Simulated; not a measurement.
The calculation used DFT PBE, scalar-relativistic, plane waves, PAW. All cells share a 420 eV cutoff and Γ-centred k meshes spaced at most about 0.3 Å⁻¹ (about 0.25 or finer for metals, 2π included). No spin polarisation.

Temperature and zero-point effects are left out.

Two forms of Sn2Pb3S5 were relaxed alike.

A.

Space group R-3m:H (No. 166). a = 4.205 Å, b = 4.205 Å, c = 51.528 Å, α = 90.00°, β = 90.00°, γ = 120.00°
```csv
atom,site,symmetry,x,y,z
Sn,6c,3m,0.0000,0.0000,0.8997
Pb,6c,3m,0.0000,0.0000,0.7007
Pb,3b,-3m,0.6667,0.3333,0.8333
S,6c,3m,0.6667,0.3333,0.7349
S,3a,-3m,0.0000,0.0000,0.0000
S,6c,3m,0.3333,0.6667,0.8676
```

B.

Space group R-3m:H (No. 166). a = 4.207 Å, b = 4.207 Å, c = 51.480 Å, α = 90.00°, β = 90.00°, γ = 120.00°
| atom | site | symmetry | x | y | z |
| --- | --- | --- | --- | --- | --- |
| Sn | 6c | 3m | 0.0000 | 0.0000 | 0.1989 |
| Pb | 6c | 3m | 0.3333 | 0.6667 | 0.2653 |
| Pb | 3a | -3m | 0.0000 | 0.0000 | 0.0000 |
| S | 6c | 3m | 0.6667 | 0.3333 | 0.2310 |
| S | 6c | 3m | 0.0000 | 0.0000 | 0.2993 |
| S | 3b | -3m | 0.3333 | 0.6667 | 0.1667 |

Question: Which placement of the atoms is lower in energy, and by how much?

Answer: They are level within the accuracy (under 1 meV/atom apart). The two share one framework of sites and differ in which element sits where. A has Sn and Pb ordered on rock salt sites, space group R-3m (No. 166), 26.3 Å³/atom and a gap of 0.08 eV on its mesh; B has Sn and Pb ordered on rock salt sites, space group R-3m (No. 166), 26.3 Å³/atom and a gap of 0.04 eV. Counting S atoms around Pb and Sn (those within 1.25 times the shortest such distance or 1.15 times the sum of covalent radii, 1.27 where that leaves under three; the shortest distance is added where it exceeds 1.18 times the sum of covalent radii), A and B both have Sn 6 from 2.9 Å, Pb 6 from 3.0 Å. Both come from invented guesses. Shaken at random and relaxed again, A came back. Shaken at random and relaxed again, B came back.

The k mesh leaves some 4 meV/atom of noise in the energy of each metallic cell. Spin–orbit coupling, which can matter for Pb, is left out.
